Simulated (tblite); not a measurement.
## CdHgS₂: one setting at a time in tblite

Simulated with tblite 0.8.0. This is a test of settings. The cell was built from a prototype and was relaxed with r2SCAN in plane waves (unnamed code). It may be hypothetical. All runs are without spin polarisation.

Space group R3m (No. 160), trigonal; a = 4.179 Å, c = 20.408 Å in the conventional setting, 25.72 Å³ an atom. Around Cd lie 4 S at 2.55 Å; around Hg lie 4 S at 2.57 Å; around S lie 3 Cd at 2.55 Å and 1 Hg at 2.57 Å; around S lie 1 Cd at 2.55 Å and 3 Hg at 2.57 Å.

The base run uses GFN1-xTB on a cluster of 108 atoms.

```python
import json
from ase import Atoms
from ase.build import make_supercell
from ase.units import Bohr, GPa, Hartree
from tblite.interface import Calculator

atoms = Atoms(['Cd', 'Hg', 'S', 'S'],
              cell=[[2.08930074, 1.20625835, 6.80258317], [-2.08930074, 1.20625835, 6.80258317], [0.0, -2.41251669, 6.80258317]],
              scaled_positions=[[1.000651093, 0.000651093, 0.000651093], [0.499689581, 0.499689581, 0.499689581], [0.373923754, 0.373923754, 0.373923754], [0.875735572, 0.875735572, 0.875735572]],
              pbc=True)
cluster = make_supercell(atoms, [[0, 3, -3], [3, -3, 0], [-1, -1, -1]])
calc = Calculator('GFN1-xTB', cluster.numbers, cluster.positions / Bohr, lattice=cluster.cell[:] / Bohr, periodic=cluster.pbc)
calc.set('temperature', 0.02 / Hartree)
calc.set('max-iter', 150)
res = calc.singlepoint()
levels = res.get('orbital-energies') * Hartree
nv = round(res.get('orbital-occupations').sum() / 2)
cells = len(cluster) // len(atoms)
out = {'energy_per_cell': res.get('energy') * Hartree / cells, 'homo': levels[nv - 1], 'lumo': levels[nv],
       'stress': (-res.get('virial') * Hartree / cluster.get_volume() / GPa).tolist(), 'charges': res.get('charges')[:len(atoms)].tolist(), 'electrons': 2 * nv / cells}
json.dump(out, open('results.json', 'w'))
for key, value in out.items():
    print(key, value)
```

Command: `python run.py`. It took 7.1 s on 1 thread of Arm Neoverse V1 (shared host), peak memory 0.16 GiB.

It converged with no gap at the points read and a pressure of -0.34 GPa (positive in compression). xTB was fitted to molecules, so gaps, charges and pressures of solids can be far off.

Each further run moved one setting: accuracy (scale of the thresholds); mixer-damping (damping of the charge mixer); max-iter (limit on cycles); cluster (size of the cluster in conventional cells). Changes are from the base run, which isn't itself converged in every setting; energies of another Hamiltonian, functional, basis or charge aren't compared, and those at a high electronic temperature are mostly its entropy term.

```tsv
setting	how it ended	gap change (eV)	energy change (meV/atom)	pressure change (GPa)	time (s)
accuracy = 10.0	converged	0.00	0.0	0.00	5.8
mixer-damping = 0.7	converged	0.00	0.0	0.00	7.3
accuracy = 0.01	converged	0.00	0.0	0.00	8.2
max-iter = 5 (poor on purpose)	not converged	–	–	–	4.7
cluster = 1x1x1 (poor on purpose)	converged	0.00	1920.2	14.54	1
```

accuracy = 10.0 changes nothing that matters here. mixer-damping = 0.7 changes nothing that matters here. accuracy = 0.01 changes nothing that matters here. With max-iter = 5 the cycle ended unconverged.

The end of the log, shortened, for max-iter = 5:

```
------------------------------------------------------------
  cycle        total energy    energy error   density error
------------------------------------------------------------
      1     -246.7034502803  -2.4611019E+02   6.5600491E-01
      2     -245.1799128221   1.5235375E+00   3.8158853E-01
      3     -247.6552383215  -2.4753255E+00   3.2258357E-01
      4     -251.4502428910  -3.7950046E+00   4.5432642E-02
      5     -251.4569071356  -6.6642446E-03   2.6236424E-02
------------------------------------------------------------
 total:                                   3.954 sec
tblite.exceptions.TBLiteRuntimeError: SCF not converged in 5 cycles
```

Spin-orbit coupling is left out; in compounds of Pb, Bi, Tl or Hg it can lower a gap by up to about 1 eV, split its edges or invert the bands.
